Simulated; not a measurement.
The elements of this relaxed trial crystal are hidden behind letters.

```
lattice vectors (Å)
   3.3866    0.0000    0.0000
  -1.6933    2.9329    0.0000
   0.0000    0.0000   16.6440
fractional positions
X 0.6667 0.3333 0.6706
X 0.3333 0.6667 0.3294
X 0.6667 0.3333 0.1647
X 0.0000 0.0000 0.0000
X 0.3333 0.6667 0.8353
Z 0.0000 0.0000 0.5000
Q 0.3333 0.6667 0.5903
Q 0.6667 0.3333 0.4097
Q 0.0000 0.0000 0.2469
Q 0.3333 0.6667 0.0823
Q 0.6667 0.3333 0.9177
Q 0.0000 0.0000 0.7531
```

Method: DFT PBE, scalar-relativistic, plane waves, PAW. Cutoff 420 eV, Γ-centred 12×12×4 mesh (12-atom cell), Gaussian smearing of 0.10 eV, no spin polarisation.

- Space group: P-3m1 (No. 164)
- Conventional cell: a = 3.387 Å, c = 16.644 Å
- Volume per atom: 13.78 Å³
- Density: 8.62 g/cm³
- Energy over the elements: −0.86 eV/atom
- Gap on the 12×12×4 mesh of the 12-atom cell: 0 eV (the bands overlap slightly)

Energies are uncorrected and count from the elements' standard states at the same level.

Question: X is a d-block element of period 5, Z is a d-block element of period 6 and Q is a p-block element of period 2. Which elements are they?

Answer: X = Cd, Z = Hg, Q = O, so the formula is Cd5HgO6. Density times volume gives a mean mass of 8.62 × 13.78/1.6605 = 71.5 u per atom, and this set has 71.6 u. Around Cd on a site of symmetry 3m lie 6 O at 2.37–2.39 Å; around Hg lie 6 O at 2.47 Å; O on its first site is surrounded by 3 Cd at 2.37 Å and 3 Hg at 2.47 Å; 4 more sites not described. Other sets within the hints have nearly the same mass, so mass alone doesn't settle it; this one was computed.

These runs have no spin–orbit coupling, which can matter for Hg. A later test with randomly moved atoms led to a structure 42 meV/atom lower, so this end is a saddle point or a shallow minimum.

Wall-clock times with 12 atoms in the input, where recorded: PBE single point, 1.3 s; PBE cell relaxation, 19 s. They ran on 4 threads of Intel Xeon 6975P-C (Granite Rapids). Launch command: `dft run input.yaml --threads 4 --pin off --max-ram 8192MiB --backend cpu --events-out ev --progress --plain --runs-dir out`. Each time covers all that its run computed. The hosts were shared, and the program was a development build.
